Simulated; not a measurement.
# Ca2ZnN2: the cost of one run

Program: an electronic-structure code. Level of theory: DFT LDA, scalar-relativistic, plane waves, PAW. These are calculated values, not measurements.

1 further run of the same task is left out (set aside as unsound or not needed).

### Step 1. Starting point

Symmetry: I4/mmm, No. 139, tetragonal system. The conventional cell has a = 3.583 Å, b = 3.583 Å, c = 12.658 Å, α = 90.00°, β = 90.00°, γ = 90.00°. Ca (site symmetry 4mm) is surrounded by 5 N at 2.41 to 2.54 Å. Zn (site symmetry 4/mmm) is surrounded by 2 N at 1.84 Å. Around N (site symmetry 4mm) lie 1 Zn at 1.84 Å and 5 Ca at 2.41 to 2.54 Å.

As a file:

```
Ca Zn N
1.0
    -1.79175    1.79175    6.32915
     1.79175   -1.79175    6.32915
     1.79175    1.79175   -6.32915
Ca Zn N
2 1 2
Direct
  0.33600 0.33600 0.00000
  0.66400 0.66400 0.00000
  0.00000 0.00000 0.00000
  0.14550 0.14550 0.00000
  0.85450 0.85450 0.00000
```

The structure comes from the Crystallography Open Database.

### Step 2. A first look at the start

input.yaml

```yaml
crystal:
  lattice:
    - [-1.79175, 1.79175, 6.32915]
    - [1.79175, -1.79175, 6.32915]
    - [1.79175, 1.79175, -6.32915]
  atoms:
    - { symbol: Ca, position: [0.336, 0.336, 0.0] }
    - { symbol: Ca, position: [0.664, 0.664, 0.0] }
    - { symbol: Zn, position: [0.0, 0.0, 0.0] }
    - { symbol: "N", position: [0.1455, 0.1455, 0.0] }
    - { symbol: "N", position: [0.8545, 0.8545, 0.0] }
basis:
  ecutwfc: 420
kpoints:
  mp_grid: { grid: [8, 8, 8] }
hamiltonian:
  xc: lda
scf:
  occupations: { method: gaussian, width: 0.1 }
output:
  forces: true
  stress: true
  eigenvalues: true
```

Command:

```
$ dft run input.yaml --threads 1 --pin off --max-ram 1228MiB --backend cpu --events-out ev --progress --plain --runs-dir out
```

What time and memory should one allow on 1 thread of an x86-64 CPU, shared host?

About 7.8 s, with a peak of 0.45 GiB.
